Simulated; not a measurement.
Na2Al2B2O7: ¹⁷O NMR of the central transition

Cell: a diffraction structure from the COD whose atoms were relaxed with PBE, the cell held.

```cif
data_Na2Al2B2O7
_symmetry_space_group_name_H-M 'P-31c'
_symmetry_Int_Tables_number 163
_cell_length_a 4.8113
_cell_length_b 4.8113
_cell_length_c 15.2781
_cell_angle_alpha 90.000
_cell_angle_beta 90.000
_cell_angle_gamma 120.000
loop_
_atom_site_label
_atom_site_type_symbol
_atom_site_symmetry_multiplicity
_atom_site_Wyckoff_symbol
_atom_site_fract_x
_atom_site_fract_y
_atom_site_fract_z
Na1 Na 2 b 0.0000 0.0000 0.0000
Na3 Na 2 a 0.0000 0.0000 0.2500
Al Al 4 f 0.3333 0.6667 0.6372
B B 4 f 0.3333 0.6667 0.1024
O13 O 12 i 0.9598 0.6121 0.8976
O25 O 2 d 0.6667 0.3333 0.2500
```

One atom of each set is listed.

All values are calculated (DFT, r2SCAN, plane waves and PAW, scalar-relativistic, 500 eV cutoff, Γ-centred 5×5×2 k-points, Fermi–Dirac smearing 0.02 eV), not measured.

¹⁷O has I = 5/2 and Q = -25.58 mb (Pyykkö 2018); at 23.5 T its Larmor frequency is ν₀ = 135.7 MHz. Only the quadrupole interaction is simulated: positions count from each site's isotropic chemical shift, and J coupling is left out, as are shift anisotropy and dipolar coupling, which fast spinning averages.

**Question.** What does the ¹⁷O spectrum (fast magic-angle spinning) show for each site?

**Answer.** 

```
site                                                          first shell  C_Q (MHz)     η  P_Q (MHz)  δ_QIS (ppm)  breadth (kHz)
 O13  1 B at 1.38 Å, 1 Al at 1.76 Å, angle 128°; also 2 Na at 2.37–2.87 Å      -4.08  0.73       4.43        -6.40           1.99
 O25                      2 Al at 1.72 Å, angle 180°; also 3 Na at 2.78 Å      -1.81  0.00       1.81        -1.07          0.311
```

δ_QIS = −(ν_Q²/30ν₀²)[I(I+1) − 3/4](1 + η²/3) × 10⁶ ppm with ν_Q = 3|C_Q|/[2I(2I−1)]; it falls as 1/B₀² in ppm, and the breadth as 1/B₀ in kHz.

An axis of threefold or higher order runs through O25, so V_zz lies along it and η is zero.

The database entry as given showed forces above 3 eV/Å or a pressure above 30 GPa, though relaxing it moves no atom far.

The run took 55 s of wall time (48 s of CPU time) and 1.3 GiB at its peak, on 1 thread of Arm Neoverse V2 (aarch64; 8 cores open to the job, memory cap 2.5 GiB, no GPU), a shared host with a load of 0.6 a core.
